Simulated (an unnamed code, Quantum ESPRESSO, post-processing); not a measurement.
# 2H-WS2, 1 layer in a field-effect set-up, part 4 of 7

Aim: where the induced charge goes and how the bands change when 2H-WS2, 1 layer is doped by a gate.

Quantum ESPRESSO 7.5; plane-wave DFT, PBE, GBRV ultrasoft pseudopotentials; geometry by the unnamed code with PAW datasets.

So far. Step 3 (Self-consistent run: neutral sheet, no gate): The run needed 17 iterations to bring the estimated error under 1e-07 Ry. Step 6 (Bands along a path: neutral sheet, no gate): Along this path the valence top lies at K and the conduction bottom at K. The valence levels at K and Γ lie only 0.04 eV apart, so strain, functional or spin-orbit coupling can change their order; in real monolayers of this family spin-orbit coupling lifts K.

### Step 7. Ground state: charge 0.0175 e against a gate

gate = .true. adds a charged plate at zgate that balances tot_charge; a barrier (block_1 to block_2, block_height) keeps the electrons off it, and dipfield leaves the far side free of field. Negative tot_charge adds electrons. The total energies that the log prints beside a gate are not used here.

g1.in reads:

```
&control
  prefix = 'g1'
  outdir = './out'
  pseudo_dir = './pseudo'
  calculation = 'scf'
  tprnfor = .true.
  tefield = .true.
  dipfield = .true.
  gate = .true.
/
&system
  ibrav = 0
  nat = 3
  ntyp = 2
  ecutwfc = 40
  ecutrho = 200
  occupations = 'smearing'
  smearing = 'fd'
  degauss = 0.004
  edir = 3
  emaxpos = 0.215669
  eopreg = 0.01
  eamp = 0.0
  zgate = 0.227669
  block = .true.
  block_1 = 0.149162
  block_2 = 0.306175
  block_height = 2.0
  tot_charge = 0.0175
  nbnd = 19
/
&electrons
  conv_thr = 1e-07
  mixing_beta = 0.4
  electron_maxstep = 120
  mixing_mode = 'local-TF'
  startingpot = 'file'
/
ATOMIC_SPECIES
  S   32.0600  s_pbe_v1.4.uspp.F.UPF
  W   183.8400  w_pbe_v1.2.uspp.F.UPF
CELL_PARAMETERS angstrom
  3.18729138785581 -0.00000000000000 -0.00000000000000
  -1.59364569392790 2.76027531114649 0.00000000000000
  -0.00000000000000 -0.00000000000000 25.47562023240000
ATOMIC_POSITIONS crystal
  S   0.333333333333 0.666666666667 0.438311358497
  W   0.000000000000 -0.000000000000 0.500000002440
  S   0.333333333333 0.666666666667 0.561688639063
K_POINTS automatic
  12 12 1 0 0 0
```

Launch:

```sh
cp -r out/g0.save out/g1.save
OMP_NUM_THREADS=1 mpirun -n 4 pw.x -nk 4 -in g1.in > g1.out
```

The program printed:

```text
[banner, memory and clock lines left out]
Program PWSCF v.7.5 starts
[citation notice left out]

[...]
Message from routine setup:
[...]
bravais-lattice index     =            0
     lattice parameter (alat)  =       6.0231  a.u.
     unit-cell volume          =    1512.5005 (a.u.)^3
     number of atoms/cell      =            3
     number of atomic types    =            2
     number of electrons       =        25.98
     number of Kohn-Sham states=           19
     kinetic-energy cutoff     =      40.0000  Ry
     charge density cutoff     =     200.0000  Ry
     scf convergence threshold =      1.0E-07
     mixing beta               =       0.4000
     number of iterations used =            8  local-TF  mixing
     Exchange-correlation= SLA  PW   PBE  PBE
                           (   1   4   3   4   0   0   0)

[...]
PseudoPot. # 1 for S  read from file:
     ./pseudo/s_pbe_v1.4.uspp.F.UPF
     Pseudo is Ultrasoft + core correction, Zval =  6.0
     Generated by new atomic code, or converted to UPF format
     Using radial grid of  907 points,  6 beta functions with:
                l(1) =   0
                l(2) =   0
                l(3) =   1
                l(4) =   1
                l(5) =   2
                l(6) =   2
     Q(r) pseudized with  8 coefficients,  rinner =    1.300   1.300   1.300
                                                       1.300   1.300

     PseudoPot. # 2 for W  read from file:
     ./pseudo/w_pbe_v1.2.uspp.F.UPF
     Pseudo is Ultrasoft + core correction, Zval = 14.0
     Generated by new atomic code, or converted to UPF format
     Using radial grid of  923 points,  8 beta functions with:
                l(1) =   0
                l(2) =   0
                l(3) =   0
                l(4) =   1
                l(5) =   1
                l(6) =   2
                l(7) =   2
                l(8) =   3
     Q(r) pseudized with  6 coefficients,  rinner =    1.350   1.350   1.350
                                                       1.350   1.350   1.350
                                                       1.350

     atomic species   valence    mass     pseudopotential
     S                 6.00    32.06000     S ( 1.00)
     W                14.00   183.84000     W ( 1.00)

      6 Sym. Ops. (no inversion) found

                                    s                        frac. trans.

      isym =  1     identity

 cryst.   s( 1) = (     1          0          0      )
                  (     0          1          0      )
                  (     0          0          1      )

 cart.    s( 1) = (  1.0000000  0.0000000  0.0000000 )
                  (  0.0000000  1.0000000  0.0000000 )
                  (  0.0000000  0.0000000  1.0000000 )

      isym =  2     120 deg rotation - cryst. axis [0,0,1]

 cryst.   s( 2) = (     0          1          0      )
                  (    -1         -1          0      )
                  (     0          0          1      )

 cart.    s( 2) = ( -0.5000000 -0.8660254  0.0000000 )
                  (  0.8660254 -0.5000000  0.0000000 )
                  (  0.0000000  0.0000000  1.0000000 )

      isym =  3     120 deg rotation - cryst. axis [0,0,-1]

 cryst.   s( 3) = (    -1         -1          0      )
                  (     1          0          0      )
                  (     0          0          1      )

 cart.    s( 3) = ( -0.5000000  0.8660254  0.0000000 )
                  ( -0.8660254 -0.5000000  0.0000000 )
                  (  0.0000000  0.0000000  1.0000000 )

      isym =  4     inv. 180 deg rotation - cart. axis [1,0,0]

 cryst.   s( 4) = (    -1          0          0      )
                  (     1          1          0      )
                  (     0          0          1      )

 cart.    s( 4) = ( -1.0000000  0.0000000  0.0000000 )
                  (  0.0000000  1.0000000  0.0000000 )
                  (  0.0000000  0.0000000  1.0000000 )

      isym =  5     inv. 180 deg rotation - cryst. axis [0,1,0]

 cryst.   s( 5) = (     1          1          0      )
                  (     0         -1          0      )
                  (     0          0          1      )

 cart.    s( 5) = (  0.5000000  0.8660254  0.0000000 )
                  (  0.8660254 -0.5000000  0.0000000 )
                  (  0.0000000  0.0000000  1.0000000 )

      isym =  6     inv. 180 deg rotation - cryst. axis [1,1,0]

 cryst.   s( 6) = (     0         -1          0      )
                  (    -1          0          0      )
                  (     0          0          1      )

 cart.    s( 6) = (  0.5000000 -0.8660254  0.0000000 )
                  ( -0.8660254 -0.5000000  0.0000000 )
                  (  0.0000000  0.0000000  1.0000000 )

[...]
number of k points=    19  Fermi-Dirac smearing, width (Ry)=  0.0040
[...]
Dense  grid:    72295 G-vectors     FFT dimensions: (  27,  27, 225)

     Smooth grid:    51529 G-vectors     FFT dimensions: (  25,  25, 200)

     Adding charged plate to compensate the charge of the system - add_gatefield
     see PRB 89, 245406 (2014), works only for 2D systems perpendicular to z
                                i.e. 3rd lattice vector is (0,0,c)

        prefactor of the potential in [Ha a.u.]:     0.003500
               position of the gate within cell:     0.22767
         ion-gate + gate-gate contribution to the total energy:     1.721811
[...]
Dipole                0.1211 Ry au,          0.3079 Debye
[...]
total energy              =    -206.04586921 Ry
     estimated scf accuracy    <       0.00008506 Ry

     iteration #  6     ecut=    40.00 Ry     beta= 0.40
[...]
[...]
------------------
[...]
negative rho (up, down):  6.236E-02 0.000E+00

[...]
Dipole                0.1170 Ry au,          0.2975 Debye
[...]
total energy              =    -206.04588939 Ry
     estimated scf accuracy    <       0.00003392 Ry

[...]
iteration # 10     ecut=    40.00 Ry     beta= 0.40
[...]
[...]
------------------
[...]
negative rho (up, down):  6.276E-02 0.000E+00

[...]
Dipole                0.1418 Ry au,          0.3604 Debye
[...]
total energy              =    -206.04588557 Ry
     estimated scf accuracy    <       0.00000616 Ry

     iteration # 11     ecut=    40.00 Ry     beta= 0.40
[...]
[...]
------------------
[...]
negative rho (up, down):  6.280E-02 0.000E+00

[...]
Dipole                0.1427 Ry au,          0.3627 Debye
[...]
total energy              =    -206.04588617 Ry
     estimated scf accuracy    <       0.00000057 Ry

     iteration # 12     ecut=    40.00 Ry     beta= 0.40
[...]
[...]
------------------
[...]
negative rho (up, down):  6.287E-02 0.000E+00

[...]
Dipole                0.1434 Ry au,          0.3644 Debye
[...]
total energy              =    -206.04588610 Ry
     estimated scf accuracy    <       0.00000021 Ry

     iteration # 13     ecut=    40.00 Ry     beta= 0.40
[...]
[...]
------------------
[...]
negative rho (up, down):  6.287E-02 0.000E+00

[...]
Dipole                0.1429 Ry au,          0.3633 Debye
[...]
End of self-consistent calculation

          k = 0.0000 0.0000 0.0000 (  6361 PWs)   bands (ev):

   -75.9165 -40.1460 -39.9967 -39.9967 -16.5767 -14.9498  -8.1577  -4.6903
    -4.6903  -3.9221  -3.4637  -3.4637  -1.8726   1.0232   1.0232   1.1742
     1.1742   3.1091   3.4335

     occupation numbers
     1.0000   1.0000   1.0000   1.0000   1.0000   1.0000   1.0000   1.0000
     1.0000   1.0000   1.0000   1.0000   0.7991   0.0000   0.0000   0.0000
     0.0000   0.0000   0.0000

          k = 0.0000 0.0962 0.0000 (  6385 PWs)   bands (ev):

   -75.9155 -40.1421 -40.0194 -40.0020 -16.4634 -14.9081  -8.0215  -4.9868
    -4.5792  -4.3336  -3.6419  -3.2517  -1.9342   0.8998   0.9342   1.0719
     1.2359   3.3286   3.7174

     occupation numbers
     1.0000   1.0000   1.0000   1.0000   1.0000   1.0000   1.0000   1.0000
     1.0000   1.0000   1.0000   1.0000   0.9251   0.0000   0.0000   0.0000
     0.0000   0.0000   0.0000

[...]
the Fermi energy is    -1.7974 ev

!    total energy              =    -206.04588608 Ry
     estimated scf accuracy    <       0.00000008 Ry
     smearing contrib. (-TS)   =      -0.00020784 Ry
     internal energy E=F+TS    =    -206.04567824 Ry

     The total energy is F=E-TS. E is the sum of the following terms:
     one-electron contribution =   -1556.96768891 Ry
     hartree contribution      =     776.62352943 Ry
     xc contribution           =     -58.16435001 Ry
     ewald contribution        =     630.74085024 Ry
     electric field correction =       0.00016973 Ry
     gate field correction     =       1.72181129 Ry

     convergence has been achieved in  13 iterations

     negative rho (up, down):  6.287E-02 0.000E+00

     Forces acting on atoms (cartesian axes, Ry/au):

     atom    1 type  1   force =    -0.00000000   -0.00000000   -0.00098344
     atom    2 type  2   force =    -0.00000000   -0.00000000    0.00041613
     atom    3 type  1   force =     0.00000000    0.00000000    0.00056731
     The non-local contrib.  to forces
     atom    1 type  1   force =     0.00000000    0.00000000    0.29623875
     atom    2 type  2   force =     0.00000000    0.00000000    0.00396423
     atom    3 type  1   force =     0.00000000    0.00000000   -0.28809503
     The ionic contribution  to forces
     atom    1 type  1   force =     0.00000000   -0.00000000  -37.87084957
     atom    2 type  2   force =    -0.00000000    0.00000000    0.00000048
     atom    3 type  1   force =     0.00000000   -0.00000000   37.87084909
     The local contribution  to forces
     atom    1 type  1   force =     0.00000000   -0.00000000   37.62763818
     atom    2 type  2   force =     0.00000000    0.00000000    0.07579182
     atom    3 type  1   force =     0.00000000   -0.00000000  -37.56799430
     The core correction contribution to forces
     atom    1 type  1   force =    -0.00000000    0.00000000   -0.01518858
     atom    2 type  2   force =     0.00000000    0.00000000    0.00032769
     atom    3 type  1   force =    -0.00000000    0.00000000    0.01473605
     The Hubbard contrib.    to forces
     atom    1 type  1   force =     0.00000000    0.00000000    0.00000000
     atom    2 type  2   force =     0.00000000    0.00000000    0.00000000
     atom    3 type  1   force =     0.00000000    0.00000000    0.00000000
     The SCF correction term to forces
     atom    1 type  1   force =     0.00000000    0.00000000   -0.00013732
     atom    2 type  2   force =     0.00000001    0.00000002   -0.00166700
     atom    3 type  1   force =     0.00000000   -0.00000000   -0.00060675

     Gate contribution to forces:
     atom    1 type  1   force =    -0.00000000   -0.00000000   -0.02430481
     atom    2 type  2   force =    -0.00000000   -0.00000000   -0.04462086
     atom    3 type  1   force =    -0.00000000   -0.00000000   -0.01394164

     Total force =     0.001209     Total SCF correction =     0.001779
     SCF correction compared to forces is large: reduce conv_thr to get better values

[...]
```

Numbers from this step:

```
Fermi energy : -1.797 eV
```

The run needed 13 iterations to bring the estimated error under 1e-07 Ry.

### Step 8. Density by pp.x

g1.rho.in reads:

```
&inputpp
  prefix = 'g1'
  outdir = './out'
  filplot = 'g1.rho.dat'
  plot_num = 0
/
```

Launch:

```sh
OMP_NUM_THREADS=1 mpirun -n 4 pp.x -in g1.rho.in > g1.rho.out
```

Read from the output:

* electrons by integration: 25.98 e

The density integrates to 25.983 electrons, as the 25.98 of the input ask.

### Step 9. Electrostatic potential

The potential should show the barrier, the kink at the plate, the step of the dipole correction and a flat far side.

g1.pot.in reads:

```
&inputpp
  prefix = 'g1'
  outdir = './out'
  filplot = 'g1.pot.dat'
  plot_num = 11
/
```

Launch:

```sh
OMP_NUM_THREADS=1 mpirun -n 4 pp.x -in g1.pot.in > g1.pot.out
```

The program printed:

```text
[banner, memory and clock lines left out]
Program POST-PROC v.7.5 starts
[citation notice left out]

[...]
./out/g1.save/

[...]
negative rho (up, down):  6.287E-02 0.000E+00

     Adding external electric field

     Computed dipole along edir(3) :
        Dipole                0.1429 Ry au,          0.3633 Debye
        Dipole field          0.0012 Ry au,

        Potential amp.       -0.1132 Ry
        Total length         47.6605 bohr

     Calling punch_plot, plot_num =  11

     Adding external electric field

     Computed dipole along edir(3) :
        Dipole                0.1429 Ry au,          0.3633 Debye
        Dipole field          0.0012 Ry au,

        Potential amp.       -0.1132 Ry
        Total length         47.6605 bohr

     Writing data to file  g1.pot.dat
     Message from routine chdens:
     namelist plot not found or invalid, exiting
```

Electrostatic potential energy of an electron, with the sawtooth; zero at the Fermi level. Potential energy, planar mean against z:

z (Å), potential energy, planar mean (eV) and a bar from the least value:
```
        0        5.6 ###########
        1        5.6 ###########
        2        5.6 ###########
        3        5.6 ###########
        4       26.3 #########################
        5       32.9 #############################
        6       34.3 ##############################
        7       34.0 ##############################
        8        6.4 ############
        9        6.0 ############
       10        4.5 ###########
       11      -11.9 
       12       -6.7 ###
       13      -11.3 
       14      -10.8 #
       15       -0.1 ########
       16        5.4 ###########
       17        5.6 ###########
       18        5.6 ###########
       19        5.6 ###########
       20        5.6 ###########
       21        5.6 ###########
       22        5.6 ###########
       23        5.6 ###########
       24        5.6 ###########
       25        5.6 ###########
```

### Step 10. Induced charge

Table of planar mean by z:

| z (Å) | planar mean (e/Å³) |
| --- | --- |
| 5.0 | -3.8e-8 |
| 5.5 | -1.4e-7 |
| 6.0 | -5.0e-7 |
| 6.5 | -1.9e-6 |
| 7.0 | -7.4e-6 |
| 7.5 | -2.6e-5 |
| 8.0 | -5.5e-5 |
| 8.5 | -1.1e-4 |
| 9.0 | -2.7e-4 |
| 9.5 | -6.4e-4 |
| 10.0 | -0.00119 |
| 10.5 | -0.00102 |
| 11.0 | -3.2e-4 |
| 11.5 | -3.1e-4 |
| 12.0 | 2.1e-4 |
| 12.5 | -7.8e-5 |
| 13.0 | -1.1e-4 |
| 13.5 | 8.4e-6 |
| 14.0 | -6.6e-6 |
| 14.5 | 5.5e-5 |
| 15.0 | 1.9e-6 |
| 15.5 | -9.9e-6 |
| 16.0 | -9.3e-6 |
| 16.5 | -5.0e-6 |
| 17.0 | -2.3e-6 |
| 17.5 | -9.4e-7 |
| 18.0 | -3.3e-7 |
| 18.5 | -1.1e-7 |

Table of running integral, electrons below z by z:

| z (Å) | running integral, electrons below z (e/Å²) |
| --- | --- |
| 5.5 | -6.0e-8 |
| 6.0 | -2.2e-7 |
| 6.5 | -8.2e-7 |
| 7.0 | -3.2e-6 |
| 7.5 | -1.2e-5 |
| 8.0 | -3.3e-5 |
| 8.5 | -7.7e-5 |
| 9.0 | -1.8e-4 |
| 9.5 | -4.1e-4 |
| 10.0 | -9.1e-4 |
| 10.5 | -0.00151 |
| 11.0 | -0.00177 |
| 11.5 | -0.00194 |
| 12.0 | -0.00195 |
| 12.5 | -0.00185 |
| 13.0 | -0.00203 |
| 13.5 | -0.00199 |
| 14.0 | -0.00200 |
| 14.5 | -0.00199 |
| 15.0 | -0.00197 |
| 15.5 | -0.00198 |
| 16.0 | -0.00198 |
| 16.5 | -0.00199 |
| 17.0 | -0.00199 |
| 17.5 | -0.00199 |
| 18.0 | -0.00199 |
| 18.5 | -0.00199 |
| 19.0 | -0.00199 |
| 19.5 | -0.00199 |
| 20.0 | -0.00199 |
| 20.5 | -0.00199 |
| 21.0 | -0.00199 |
| 21.5 | -0.00199 |
| 22.0 | -0.00199 |
| 22.5 | -0.00199 |
| 23.0 | -0.00199 |
| 23.5 | -0.00199 |
| 24.0 | -0.00199 |
| 24.5 | -0.00199 |
| 25.0 | -0.00199 |

(Continued in part 5 of 7.)

[Logs are printed without paths, hosts, clocks, repeated set-up lines and the standing remarks that a program may print on its own settings, such as how far it seeks lower states.]

[Hosts, paths, dates, database ids (printed as entryN), source tags and the programs' standing remarks are cut or masked in the printed files.]

[Maps of the electrostatic potential energy from the unnamed code leave out the sawtooth potential of an applied field or a dipole correction, so their vacuum need not be flat; planar profiles and work functions include it.]
